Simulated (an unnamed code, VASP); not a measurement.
## GaSb: VASP beside the unnamed code

File INCAR:

```
PREC = Accurate
ENCUT = 520
EDIFF = 1E-6
ISMEAR = 0
SIGMA = 0.1
LREAL = False
LASPH = True
NELM = 100
ALGO = Normal
ISIF = 2
LWAVE = False
LCHARG = False
GGA = PS
IBRION = 2
NSW = 60
EDIFFG = -0.002
```

Contents of KPOINTS:

```
Automatic mesh
0
Gamma
  10 10 10
```

POSCAR

```
GaSb
1.0
    0.0244453635      3.0495590992      3.0251137357
    3.0495590992      0.0244453635      3.0251137357
    3.0740044627      3.0740044627      0.0000000000
Ga Sb
1 1
Direct
    0.0000000000      0.0000000000      0.0000000000
    0.2500000000      0.2500000000      0.2500000000
```

Input for the unnamed code:

```yaml
crystal:
  lattice:
    - [0.0244453635, 3.0495590992, 3.0251137357]
    - [3.0495590992, 0.0244453635, 3.0251137357]
    - [3.0740044627, 3.0740044627, 0.0]
  atoms:
    - { symbol: Ga, position: [0.0, 0.0, 0.0] }
    - { symbol: Sb, position: [0.25, 0.25, 0.25] }
basis:
  ecutwfc: 420
kpoints:
  mp_grid: { grid: [10, 10, 10] }
hamiltonian:
  xc: pbesol
  pseudopotentials: { kind: paw }
scf:
  occupations: { method: gaussian, width: 0.1 }
output:
  forces: true
  stress: true
  eigenvalues: true
  write_density: true
  write_potential: true
  elf: true
  volumetric_format: npy
relax:
  adjacent_minimum: "off"
  f_tol: 0.002
  max_steps: 40
```

Change from the starting cell: strained cell.

Alike in both runs: task relaxation of the atoms; functional PBEsol; k mesh 10 × 10 × 10; occupations gaussian, width 0.1 eV; no spin polarisation.

|  | VASP | unnamed code |
| --- | --- | --- |
| version | VASP 6.6.1 | unnamed code |
| potentials or method | VASP PAW PBE potentials, release 64 (Ga_d, Sb) | scalar-relativistic, plane waves, PAW |
| plane-wave cutoff (eV) | 520 | 420 |
| valence electrons in the cell | 18 | 28 |

VASP gave:

| Property | Result |
| --- | --- |
| gap on the k mesh at the Fermi level, each at its own relaxed structure (eV) | 0.07 |

Question: What did the unnamed code give for the same quantities?

Answer: gap on the k mesh at the Fermi level, each at its own relaxed structure (eV): 0.06.

The two sets of potentials don't hold the same shells in valence. The unnamed code warned: «stress_scf_threshold_loose».

Caveats: spin-orbit coupling is left out, which moves the levels of the heavy elements.

Cost of the runs:

- unnamed code: 9.8 s of wall time on 4 threads of an Intel Xeon 6975P-C (Granite Rapids), started by `dft run input.yaml --threads 4 --pin off --max-ram 8192MiB --backend cpu --events-out ev --progress --plain --runs-dir out`.

Each time is that of a single run on a shared host, so it is rough. The unnamed code's time covers its whole relaxation, of 4 steps. The unnamed code was a development build. These times show the scale of the cost.
